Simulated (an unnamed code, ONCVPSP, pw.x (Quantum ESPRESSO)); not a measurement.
# Equation-of-state test of one ONCV potential (Mn)

Mn (Z = 25), optimised norm-conserving Vanderbilt (ONCV), made with ONCVPSP 4.0.1 (PBEsol, scalar-relativistic). Core [Ne], reference 3s2 3p6 3d5 4s2. Waves: 3s+4s: rc 1.30 bohr, ncon 3, nbas 6, qcut 8.1 1/bohr, 2 projectors; 3p: rc 1.45 bohr, ncon 3, nbas 7, qcut 11.7 1/bohr, 1 projector; 3d: rc 2.05 bohr, ncon 3, nbas 8, qcut 7.9 1/bohr, 1 projector. Local part: polynomial inside 0.95 bohr (lpopt 1, dvloc0 1 Ha). Core correction: Teter function, fcfact 2.25, rcfact 1.55.

Atomic tests: cutoffs needed: 30 Ha and 36 Ha (the cutoffs (Ha) at which the residual kinetic energy of the hardest occupied pseudo-wave falls to 1 and 0.1 mHa per electron); ghost test: no bound ghost flagged; no localised positive-energy state flagged; largest excitation error: +993 meV (all-electron minus pseudo) for 3s2 3p6 3d3 4s0, out of 4 test configurations.

Crystal test: bcc Mn in pw.x 7.5, no spin, 17³ k-points, Fermi–Dirac smearing 0.01 Ry, cutoffs 85/340 Ry. The reference is all-electron LAPW (unnamed code) with the same functional, mesh and smearing; V0 and B0 come from Birch–Murnaghan fits to the pressures at five volumes. Errors are pseudo minus all-electron; Δ is the rms difference of the E(V) curves that follow from these fits, minima aligned, over ±6 % about the mean V0. Mesh and smearing are coarse, so the numbers serve the comparison and aren't converged zero-temperature values; the lattice is a test structure that the element need not adopt. Spin polarisation and strong correlation are left out, which matters for this element.

All-electron: a0 = 2.752 Å (V0 = 10.43 Å³/atom), B0 = 302.1 GPa.

Problem. How far does the potential miss the all-electron equation of state?

Solution. mean pressure error (GPa): -12.74; a0 (Å): 2.715; a0 error (%): -1.35; B0 error (%): +12.9; Δ (meV/atom): 29.1. This is a poor potential for the solid.

| V (Å³/atom) | P all-electron (GPa) | P pseudo (GPa) |
| --- | --- | --- |
| 9.888 | 18.00 | 4.26 |
| 10.148 | 8.65 | -4.57 |
| 10.408 | 0.50 | -12.22 |
| 10.668 | -6.62 | -18.87 |
| 10.928 | -12.82 | -24.61 |

Problem. At the middle volume, how do free energy and pressure move when the wave cutoff is lowered (ecutrho kept at four times it)?

Solution.

```tsv
cutoff (Ry)	shift of F (meV/atom)	shift of P (GPa)
38	+7339.6	-439.34
51	+999.9	-74.98
68	+67.5	-7.34
```

The 8 pw.x runs together took about 2.7 min on one core of a shared server CPU.
